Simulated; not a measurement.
Input and output of a single-point calculation on a 12-atom cell of TiSn3O8 built on tetragonal HfO2 (relaxed group Pmm2) (no longer in that coordination) (PBE+SOC). Cell and atoms come from a relaxation with r2SCAN.

input.yaml:
```yaml
crystal:
  lattice:
    - [3.3710775277, 0.0, 0.0]
    - [0.0, 7.2889466714, 0.0]
    - [0.0, 0.0, 5.3998412862]
  atoms:
    - { symbol: Sn, position: [0.5, 0.2517709426, 0.4824134883] }
    - { symbol: Sn, position: [0.0, 0.0, 0.0109224949] }
    - { symbol: O, position: [0.5, 0.0, 0.3136057587] }
    - { symbol: O, position: [0.0, 0.2559588231, 0.1714389986] }
    - { symbol: O, position: [0.0, 0.2626016971, 0.6779920361] }
    - { symbol: O, position: [0.5, 0.0, 0.8135585877] }
    - { symbol: Sn, position: [0.5, 0.7482290574, 0.4824134883] }
    - { symbol: Ti, position: [0.0, 0.5, 0.0125695903] }
    - { symbol: O, position: [0.5, 0.5, 0.3239868586] }
    - { symbol: O, position: [0.0, 0.7440411769, 0.1714389986] }
    - { symbol: O, position: [0.0, 0.7373983029, 0.6779920361] }
    - { symbol: O, position: [0.5, 0.5, 0.8616676639] }
kpoints:
  mp_grid: { grid: [8, 4, 6] }
  band_path:
    path:
      - [0.0, 0.0, 0.0]
      - [0.5, 0.0, 0.0]
      - [0.5, 0.5, 0.0]
      - [0.0, 0.5, 0.0]
      - [0.0, 0.0, 0.5]
      - [0.5, 0.0, 0.5]
      - [0.5, 0.5, 0.5]
      - [0.0, 0.5, 0.5]
    npoints: 1
hamiltonian:
  xc: pbe
scf:
  occupations: { method: fixed }
  n_extra_bands: 14
magnetization:
  noncollinear: true
  spin_orbit: true
output:
  forces: true
  stress: true
  eigenvalues: true
```

It took 13 s on 1 × NVIDIA H100 80GB HBM3 with 2 threads of AMD EPYC 7R13 Processor (Zen 3), on a shared host; peak host memory 1.3 GiB.

The output, standing remarks left out:
```
scf.n_extra_bands = 14 over 102 filled bands (N_el = 102.0): the run solves 116 bands
Functional definition: PBE
  parameter kappa = 0.804
  parameter beta = 0.06672455060314922
  exchange = pbe_x(kappa = kappa, mu = beta*pi^2/3)
  correlation = pbe_c(beta = beta)
Crystal: 12 atoms, lattice volume = 132.683 Å³
Basis set: ecut = 420 eV, 2601 PW (Γ)
Symmetry: 4 space group operations + 4 with time reversal
Magnetic group: BNS 25.58 (UNI 156)
k-points: 60 of 192 (time reversal used)
preconditioner: auto → Resta (q_TF=auto, 2.611 Å⁻¹)  ε∞=5.6  [insulator: Δε(μ)=2.231 eV  ℏωp=31.3 eV]
SCF 1 converged in 12 iterations: F = -25120.178778 eV  dr2 = 2.64e-8
NSCF: frozen V_eff on 8 k-points
SCF converged after 12 iterations
Free energy (F): -25120.178778 eV
Fermi energy:    10.209594 eV
--- Forces (eV/Å), atoms counted from 1 ---
  atom   1  Sn      0.00000    -0.06535      0.00347
  atom   2  Sn      0.00000      0.00000      0.01838
  atom   3  O       0.00000      0.00000    -0.10021
  atom   4  O       0.00000      0.17223      0.02046
  atom   5  O       0.00000      0.04507      0.35679
  atom   6  O       0.00000      0.00000    -0.31597
  atom   7  Sn      0.00000      0.06535      0.00347
  atom   8  Ti      0.00000      0.00000    -0.00582
  atom   9  O       0.00000      0.00000    -0.27814
  atom  10  O       0.00000    -0.17223      0.02046
  atom  11  O       0.00000    -0.04507      0.35679
  atom  12  O       0.00000      0.00000    -0.07966
--- Stress (GPa, compression-positive) ---
        8.009802       0.000000       0.000000
        0.000000       7.515597       0.000000
        0.000000       0.000000       7.234687
  P = ⅓ Tr σ = 7.5867 GPa (75.867 kbar)
--- Band table (eV; the first three rows and the last of 60) ---
  k-point 0: bands = […, 9.5493, 9.5493, 9.7976, 9.7976, 9.8638, 9.8638, 10.1352, 10.1352, 12.1586, 12.1586, 13.2811, 13.2811, 13.4690, 13.4690, …]
  k-point 1: bands = […, 9.4093, 9.4093, 9.6423, 9.6423, 9.8076, 9.8076, 10.1538, 10.1538, 12.6014, 12.6014, 13.3008, 13.3008, 13.4681, 13.4681, …]
  k-point 2: bands = […, 9.1322, 9.1322, 9.2788, 9.2788, 9.8247, 9.8247, 10.1915, 10.1915, 13.3230, 13.3230, 13.3418, 13.3418, 13.5388, 13.5388, …]
  k-point 59: bands = […, 9.3285, 9.3285, 9.5320, 9.5320, 9.5470, 9.5470, 9.7038, 9.7038, 13.2574, 13.2574, 13.9190, 13.9190, 14.1614, 14.1614, …]
```

The rows of the band table are 0: (0, 0, 0) = Γ, 1: (0, 0, 1/6), 2: (0, 0, 1/3), 59: (-1/2, -1/2, -1/2) = R.

With PBE+SOC the valence top lies at Z and the conduction bottom at Γ, 1.95 eV higher; the smallest vertical gap, at Γ, is 2.02 eV. Edges are sought over the mesh and the listed points. The mean pressure at these positions is +7.59 GPa, compression counted positive. The largest force is 0.36 eV/Å.

No magnetic order. The prototype was imposed, so other structures may be more stable.
